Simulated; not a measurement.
Theory: DFT PBE, scalar-relativistic, plane waves, PAW. Settings: cutoff 420 eV, Γ-centred meshes spaced at most about 0.3 Å⁻¹, and about 0.25 Å⁻¹ or finer for metals (2π included), Gaussian smearing. Collinear spin in cells that started with moments and kept them past the coarse steps, no spin elsewhere.

These are static total energies at zero pressure. All come from trial cells, and lower structures may exist.

**Question.** These unrelaxed guesses for ZrTi3C2 are each relaxed within their symmetry. Order them by the energy at which they end, lowest first.
1.

```
Zr Ti C
1.0
     4.24428    0.00000    0.00000
     0.00000    4.24428    0.00000
     0.00000    0.00000    5.82496
Zr Ti C
1 3 2
Direct
  0.00000 0.00000 0.55573
  0.00000 0.50000 0.95357
  0.50000 0.00000 0.95357
  0.50000 0.50000 0.16539
  0.00000 0.00000 0.94199
  0.50000 0.50000 0.45011
```

2.

```
Zr Ti C
1.0
     4.21181    0.00000    0.00000
     0.00000    4.21181    0.00000
     0.00000    0.00000    5.34202
Zr Ti C
1 3 2
Cartesian
  2.1059 2.1059 0.0000
  0.0000 2.1059 2.6710
  2.1059 0.0000 2.6710
  0.0000 0.0000 0.0000
  0.0000 0.0000 3.5481
  0.0000 0.0000 1.7940
```

3.

```
Zr Ti C
1.0
     4.82416    0.00000    0.00000
    -2.41208    4.17785    0.00000
     0.00000    0.00000    4.46239
Zr Ti C
1 3 2
Cartesian
  0.0000 0.0000 2.2312
  2.4121 0.0000 2.2312
  -1.2060 2.0889 2.2312
  1.2060 2.0889 2.2312
  0.0000 2.7852 3.0154
  2.4121 1.3926 1.4470
```

4.

```
Zr Ti C
1.0
     5.57916    0.00000    0.00000
    -2.78958    4.83170    0.00000
     0.00000    0.00000    2.99215
Zr Ti C
1 3 2
Direct
  0.00000 0.00000 0.00000
  0.50000 0.00000 0.50000
  0.50000 0.50000 0.50000
  0.00000 0.50000 0.50000
  0.33333 0.66667 0.00000
  0.66667 0.33333 0.00000
```

**Answer.** 1 (ends in P4/mmm, 0 meV/atom), 4 (ends in P6/mmm, 110 meV/atom), 2 (ends in P4/mmm, 0.35 eV/atom), 3 (ends in P6/mmm, 0.49 eV/atom).

Cells relaxed within their symmetry can be saddle points. Some candidate types were left out of the draw beforehand, so a known form may be missing.

Cost: 4 of the runs behind this (PBE cell relaxation; inputs of 6 atoms) needed 3 to 3.7 min of wall time each, on one thread of Intel Xeon at 2.5 GHz (Skylake/Cascade Lake). Launch command: `dft run input.yaml --threads 1 --pin off --max-ram 2560MiB --backend cpu --events-out ev --progress --plain --runs-dir out`. The hosts were shared with other jobs. The program was a development build.
